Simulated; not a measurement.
# HfGeTe: a short molecular-dynamics run

A trajectory of HfGeTe, a distorted structure with 12 atoms that was not relaxed first: 8 steps of 1 fs under a Langevin thermostat at 600 K.

Program: an electronic-structure code. Level of theory: DFT PBE, plane waves, PAW, scalar-relativistic, no spin polarisation. These are calculated values, not measurements.

### Step 1. Starting point

The cell holds 12 atoms (Ge4Hf4Te4): a = 7.830 Å, b = 3.921 Å, c = 8.594 Å, α = 90.04°, β = 89.94°, γ = 90.03°.

Structure file:

```cif
data_structure
_symmetry_space_group_name_H-M 'P 1'
_symmetry_Int_Tables_number 1
_cell_length_a 7.8299
_cell_length_b 3.9215
_cell_length_c 8.5941
_cell_angle_alpha 90.038
_cell_angle_beta 89.939
_cell_angle_gamma 90.031
_cell_volume 263.88
loop_
_atom_site_label
_atom_site_type_symbol
_atom_site_fract_x
_atom_site_fract_y
_atom_site_fract_z
_atom_site_occupancy
Hf1 Hf 0.00613 0.54795 0.25911 1
Hf2 Hf 0.48691 0.54137 0.23280 1
Hf3 Hf 0.25400 0.00080 0.76477 1
Hf4 Hf 0.75597 0.99654 0.75235 1
Te1 Te 0.98881 0.48403 0.61867 1
Te2 Te 0.50513 0.51602 0.62339 1
Te3 Te 0.23378 0.99600 0.37519 1
Te4 Te 0.73257 0.02049 0.37556 1
Ge1 Ge 0.97388 0.99813 0.99141 1
Ge2 Ge 0.49451 0.98027 0.99606 1
Ge3 Ge 0.23702 0.50936 0.00347 1
Ge4 Ge 0.73551 0.49006 0.00442 1
```

### Step 2. Molecular dynamics

The input, input.yaml:

```yaml
crystal:
  lattice:
    - [7.829875, -0.002114, 0.004138]
    - [-0.001057, 3.921475, -0.001293]
    - [0.004544, -0.002841, 8.594137]
  atoms:
    - { symbol: Hf, position: [0.00613, 0.547952, 0.25911] }
    - { symbol: Hf, position: [0.486913, 0.541367, 0.232801] }
    - { symbol: Hf, position: [0.254, 0.000797, 0.764772] }
    - { symbol: Hf, position: [0.755968, 0.996537, 0.752352] }
    - { symbol: Te, position: [0.988813, 0.484027, 0.618665] }
    - { symbol: Te, position: [0.505125, 0.516015, 0.623386] }
    - { symbol: Te, position: [0.233785, 0.996002, 0.375192] }
    - { symbol: Te, position: [0.732574, 0.020489, 0.375562] }
    - { symbol: Ge, position: [0.973875, 0.998128, 0.991406] }
    - { symbol: Ge, position: [0.494512, 0.98027, 0.996063] }
    - { symbol: Ge, position: [0.237024, 0.509356, 0.003468] }
    - { symbol: Ge, position: [0.735511, 0.490058, 0.004419] }
kpoints:
  mp_grid: { grid: [2, 4, 2] }
magnetization:
  spin_polarized: false
scf:
  occupations: { method: gaussian, width: 0.1 }
  max_iter: 100
hamiltonian:
  pseudopotentials: { kind: paw }
  xc: pbe
basis:
  ecutwfc: 420
md:
  timestep: 1.0
  n_steps: 8
  ensemble: nvt_langevin
  temperature: 600.0
  initial_velocities: maxwell_boltzmann
  seed: 969532
total_charge: -4
```

The run is started by

```sh
$ dft run input.yaml --threads 2 --pin off --max-ram 2560MiB --backend cpu --events-out ev --progress --plain --runs-dir out
```

The log of the run, cut to the lines that bear on the results:

```text
Warning: md: disabling space-group detection — thermal motion breaks the input geometry's symmetry, so no spatial operation reduces the k-mesh or symmetrises the density; time reversal is kept, so that k and −k are solved as one point where they differ and the mesh holds both, and exact [...]
Warning: RAYON_NUM_THREADS=2 ignored (pool sized by the plan → 2); use --threads N
[...]
Pseudopotentials: kind: paw
Pseudopotential: Hf, paw, valence charge 26, recommended cutoff 420 eV (normal), Hf.paw
Pseudopotential: Te, paw, valence charge 16, recommended cutoff 420 eV (normal), Te.paw
Pseudopotential: Ge, paw, valence charge 14, recommended cutoff 420 eV (normal), Ge.paw
Functional definition: PBE
[...]
Crystal: 12 atoms, lattice volume = 263.880 Å³
Basis set: ecut = 420 eV, 5189 PW (Γ), exchange–correlation on 108×54×120 points (8 copies of the dense FFT grid, shifted against one another)
Bands: 137, of which v1, the nominal top of the filled ones, is band 114 counted from 1 (113 counted from 0)
Symmetry: 1 space group operations
k-points: 12 of 16 (time reversal used)
[...]
SCF iter   1: F=—  HF=-107937.456269 eV  |F-HF|=—  |Δ(HF+E_count)|=         —  Δρ=8.56e-2  dr2=2.03e1  ethr=1.77e-3  ⟨swp⟩=5.6  Hψ=5711  notcnv=0  defer=11
[...]
md step     0: t =     0.00 fs  T =   550.0 K  F+E_penalty+E_count = -107929.17595910 eV  E_kin = 0.853116 eV  (14 SCF iters)
[...]
md step     1: t =     1.00 fs  T =   552.7 K  F+E_penalty+E_count = -107929.17858094 eV  E_kin = 0.857270 eV  (6 SCF iters)
[...]
SCF iter   5: F=—  HF=-107929.181250 eV  |F-HF|=—  |Δ(HF+E_count)|=   1.07e-7  Δρ=5.85e-6  dr2=8.00e-8  ethr=1.69e-10  ⟨swp⟩=2.0  Hψ=3005  notcnv=0
```

### Step 3. The log goes on

The log, continued, cut to the lines that bear on the results:

```text
SCF iter   6: F=-107929.181250 eV  HF=-107929.181250 eV  |F-HF|=4.29e-9  |Δ(HF+E_count)|=   9.18e-8  Δρ=1.91e-6  dr2=6.43e-9  ethr=3.51e-11  ⟨swp⟩=4.8  Hψ=5546  notcnv=0
[...]
md step     2: t =     2.00 fs  T =   566.0 K  F+E_penalty+E_count = -107929.18125011 eV  E_kin = 0.877971 eV  (6 SCF iters)
[...]
md step     7: t =     7.00 fs  T =   576.7 K  F+E_penalty+E_count = -107929.18922961 eV  E_kin = 0.894591 eV  (6 SCF iters)
[...]
md step     8: t =     8.00 fs  T =   604.0 K  F+E_penalty+E_count = -107929.18956145 eV  E_kin = 0.936871 eV  (6 SCF iters)
SCF converged after 6 iterations
Free energy (F): -107929.189561 eV
[...]
E sigma→0 (E₀):  -107929.175430 eV
Entropy (-TS):   -0.028263 eV (-2.355 meV/atom)
Fermi energy:    16.161188 eV
[...]
--- Forces (eV/Å), atoms counted from 1 ---
  atom   1  Hf    -1.46194550    -1.18508408    -2.17501682
  atom   2  Hf     0.03361532    -0.75819777    -0.48305946
  atom   3  Hf    -0.46257082     0.16837688     0.29374499
  atom   4  Hf    -0.85652791    -0.23684273     0.65711079
  atom   5  Te     0.57719472     0.44060536     0.71800645
  atom   6  Te    -0.70795611    -0.11678260     0.63229938
  atom   7  Te     1.22454242     1.24218564     0.27613140
  atom   8  Te     0.47854137    -0.13282028    -0.55204369
[...]
--- MD trajectory: 8 steps, t = 0.0 → 8.0 fs ---
  final state: T = 604.0 K   F+E_penalty+E_count = -107929.18956145 eV   E_kin = 0.936871 eV
```

It took 1.7 min on 2 threads of Intel Xeon Platinum 8488C (Sapphire Rapids), shared host; peak memory 0.92 GiB.

### Step 4. What the atoms did

The trajectory, step by step (energies from step 0); msd is the mean square displacement from the start, the centre of mass held:

```
time (fs)  T (K)  potential energy change (meV/atom)  msd Ge (Å²)  msd Te (Å²)  msd Hf (Å²)
      0.0    550                                 0.0        0.000        0.000        0.000
      1.0    553                                -0.2        0.000        0.000        0.000
      2.0    566                                -0.4        0.000        0.000        0.000
      3.0    585                                -0.7        0.000        0.000        0.000
      4.0    600                                -0.9        0.000        0.000        0.000
      5.0    600                                -1.0        0.001        0.000        0.000
      6.0    579                                -1.1        0.001        0.000        0.000
      7.0    577                                -1.1        0.001        0.001        0.000
      8.0    604                                -1.1        0.002        0.001        0.000
```

time (fs), T (K) and a bar:
```
      0.0        550 
      1.0        553 #
      2.0        566 #########
      3.0        585 ###################
      4.0        600 ############################
      5.0        600 ############################
      6.0        579 ################
      7.0        577 ###############
      8.0        604 ##############################
```

### Step 5. Snapshots as a file

Extended XYZ, with forces in eV/Å:

```xyz
12
Lattice="7.830 -0.002 0.004 -0.001 3.921 -0.001 0.005 -0.003 8.594" Properties=species:S:1:pos:R:3:forces:R:3 pbc="T T T" time_fs=1.0 T=553 dE=-0.0026
Hf    0.048    2.147    2.228   -1.489   -1.202   -2.047
Hf    3.813    2.121    2.005    0.049   -0.906   -0.181
Hf    1.992   -0.001    6.573   -0.476    0.080    0.385
Hf    5.922    3.905    6.470   -0.862   -0.122    0.822
Te    7.746    1.895    5.318    0.676    0.473    0.537
Te    3.956    2.019    5.354   -0.777   -0.272    0.443
Te    1.830    3.903    3.223    1.203    1.205    0.261
Te    5.738    0.081    3.230    0.463    0.020   -0.545
Ge    7.630    3.908    8.524    1.080   -0.018    0.867
Ge    3.874    3.847    8.562   -0.118    0.778   -0.144
Ge    1.856    1.999    0.029   -0.146   -0.248   -0.231
Ge    5.757    1.916    0.038    0.399    0.214   -0.166
12
Lattice="7.830 -0.002 0.004 -0.001 3.921 -0.001 0.005 -0.003 8.594" Properties=species:S:1:pos:R:3:forces:R:3 pbc="T T T" time_fs=2.0 T=566 dE=-0.0053
Hf    0.048    2.146    2.229   -1.491   -1.205   -2.069
Hf    3.813    2.121    2.008    0.049   -0.882   -0.227
Hf    1.992   -0.003    6.573   -0.475    0.092    0.372
Hf    5.923    3.906    6.473   -0.862   -0.134    0.794
Te    7.747    1.896    5.315    0.659    0.467    0.565
Te    3.955    2.018    5.350   -0.767   -0.252    0.471
Te    1.829    3.902    3.223    1.212    1.215    0.264
Te    5.738    0.084    3.229    0.466   -0.002   -0.546
Ge    7.632    3.906    8.525    1.065   -0.014    0.863
Ge    3.872    3.853    8.564   -0.109    0.728   -0.128
Ge    1.857    2.001    0.028   -0.149   -0.262   -0.214
Ge    5.755    1.912    0.035    0.401    0.249   -0.145
12
Lattice="7.830 -0.002 0.004 -0.001 3.921 -0.001 0.005 -0.003 8.594" Properties=species:S:1:pos:R:3:forces:R:3 pbc="T T T" time_fs=3.0 T=585 dE=-0.0080
Hf    0.047    2.145    2.230   -1.492   -1.205   -2.089
Hf    3.813    2.121    2.011    0.048   -0.857   -0.273
Hf    1.991   -0.005    6.573   -0.475    0.104    0.356
Hf    5.923    3.908    6.475   -0.862   -0.147    0.766
Te    7.749    1.897    5.312    0.644    0.460    0.592
Te    3.954    2.016    5.346   -0.755   -0.232    0.499
Te    1.828    3.901    3.222    1.219    1.223    0.266
Te    5.738    0.088    3.229    0.468   -0.024   -0.546
Ge    7.634    3.904    8.527    1.048   -0.010    0.859
Ge    3.870    3.860    8.565   -0.098    0.676   -0.111
Ge    1.858    2.002    0.027   -0.149   -0.275   -0.195
Ge    5.753    1.909    0.033    0.404    0.285   -0.124
12
Lattice="7.830 -0.002 0.004 -0.001 3.921 -0.001 0.005 -0.003 8.594" Properties=species:S:1:pos:R:3:forces:R:3 pbc="T T T" time_fs=4.0 T=600 dE=-0.0105
Hf    0.047    2.144    2.232   -1.488   -1.203   -2.107
Hf    3.814    2.121    2.014    0.047   -0.835   -0.317
Hf    1.991   -0.007    6.573   -0.475    0.118    0.340
Hf    5.924    3.910    6.478   -0.864   -0.164    0.740
Te    7.750    1.898    5.310    0.631    0.455    0.618
Te    3.953    2.014    5.342   -0.743   -0.209    0.527
Te    1.827    3.900    3.221    1.221    1.229    0.268
Te    5.738    0.091    3.228    0.469   -0.046   -0.547
Ge    7.637    3.903    8.528    1.029   -0.006    0.855
Ge    3.867    3.867    8.567   -0.085    0.625   -0.096
Ge    1.858    2.004    0.025   -0.148   -0.290   -0.176
Ge    5.751    1.904    0.030    0.405    0.325   -0.105
12
Lattice="7.830 -0.002 0.004 -0.001 3.921 -0.001 0.005 -0.003 8.594" Properties=species:S:1:pos:R:3:forces:R:3 pbc="T T T" time_fs=5.0 T=600 dE=-0.0122
Hf    0.046    2.143    2.233   -1.481   -1.199   -2.124
Hf    3.814    2.122    2.017    0.045   -0.814   -0.359
Hf    1.990   -0.009    6.573   -0.474    0.133    0.327
Hf    5.924    3.911    6.480   -0.865   -0.182    0.715
Te    7.750    1.899    5.307    0.618    0.450    0.644
Te    3.952    2.012    5.338   -0.732   -0.185    0.554
Te    1.826    3.900    3.220    1.221    1.232    0.269
Te    5.738    0.095    3.227    0.471   -0.068   -0.548
Ge    7.639    3.902    8.528    1.007   -0.003    0.851
Ge    3.864    3.874    8.568   -0.069    0.575   -0.085
Ge    1.858    2.007    0.024   -0.145   -0.307   -0.157
Ge    5.750    1.899    0.029    0.405    0.369   -0.087
12
Lattice="7.830 -0.002 0.004 -0.001 3.921 -0.001 0.005 -0.003 8.594" Properties=species:S:1:pos:R:3:forces:R:3 pbc="T T T" time_fs=6.0 T=579 dE=-0.0131
Hf    0.045    2.142    2.234   -1.475   -1.195   -2.142
Hf    3.814    2.122    2.020    0.041   -0.794   -0.402
Hf    1.990   -0.010    6.572   -0.471    0.146    0.316
Hf    5.925    3.913    6.483   -0.864   -0.200    0.693
Te    7.751    1.900    5.304    0.603    0.443    0.671
Te    3.951    2.009    5.334   -0.723   -0.161    0.580
Te    1.825    3.899    3.220    1.223    1.236    0.269
Te    5.738    0.098    3.227    0.474   -0.088   -0.548
Ge    7.643    3.900    8.529    0.983    0.000    0.846
Ge    3.861    3.881    8.570   -0.055    0.526   -0.076
Ge    1.858    2.009    0.023   -0.141   -0.324   -0.138
Ge    5.748    1.895    0.027    0.405    0.412   -0.070
12
Lattice="7.830 -0.002 0.004 -0.001 3.921 -0.001 0.005 -0.003 8.594" Properties=species:S:1:pos:R:3:forces:R:3 pbc="T T T" time_fs=7.0 T=577 dE=-0.0133
Hf    0.043    2.140    2.236   -1.470   -1.192   -2.159
Hf    3.814    2.122    2.023    0.036   -0.776   -0.442
Hf    1.989   -0.012    6.572   -0.466    0.158    0.306
Hf    5.925    3.915    6.485   -0.861   -0.218    0.674
Te    7.752    1.900    5.302    0.590    0.440    0.695
Te    3.950    2.007    5.330   -0.716   -0.138    0.606
Te    1.824    3.898    3.219    1.226    1.241    0.272
Te    5.738    0.101    3.226    0.477   -0.109   -0.549
Ge    7.646    3.900    8.530    0.953    0.002    0.840
Ge    3.857    3.888    8.572   -0.038    0.480   -0.070
Ge    1.857    2.012    0.022   -0.135   -0.339   -0.119
Ge    5.747    1.890    0.025    0.404    0.453   -0.053
12
Lattice="7.830 -0.002 0.004 -0.001 3.921 -0.001 0.005 -0.003 8.594" Properties=species:S:1:pos:R:3:forces:R:3 pbc="T T T" time_fs=8.0 T=604 dE=-0.0136
Hf    0.042    2.139    2.237   -1.462   -1.185   -2.175
Hf    3.815    2.123    2.026    0.034   -0.758   -0.483
Hf    1.989   -0.013    6.572   -0.463    0.168    0.294
Hf    5.925    3.917    6.487   -0.857   -0.237    0.657
Te    7.753    1.901    5.299    0.577    0.441    0.718
Te    3.949    2.005    5.327   -0.708   -0.117    0.632
Te    1.824    3.897    3.218    1.225    1.242    0.276
Te    5.738    0.104    3.226    0.479   -0.133   -0.552
Ge    7.651    3.899    8.531    0.919    0.004    0.831
Ge    3.853    3.895    8.575   -0.018    0.436   -0.063
Ge    1.857    2.014    0.020   -0.128   -0.353   -0.099
Ge    5.747    1.886    0.024    0.403    0.491   -0.036
```

### Step 6. Results

| quantity | value |
| --- | --- |
| length | 8 steps of 1 fs |
| temperature, first and last step | 550 and 604 K |
| temperature, second half | mean 592 K, from 577 to 604 K |
| potential energy, second half | -1 meV/atom from the start |
| mean square displacement, second half | Ge 0.001, Te 0.000, Hf 0.000 Å² |

**Reading.** Against a set 600 K the second half averages 592 K with a spread of 12 K (in equilibrium 12 atoms would scatter by about 141 K, over a far longer run). No atom gets farther than 0.06 Å from its start, with the drift of the whole removed, against a typical distance of 2.7 Å between sites at the start. The input holds a fault (a charge that the system can't hold), so its numbers are no property of the system. Averages from a run of 8 fs with 12 atoms are rough.
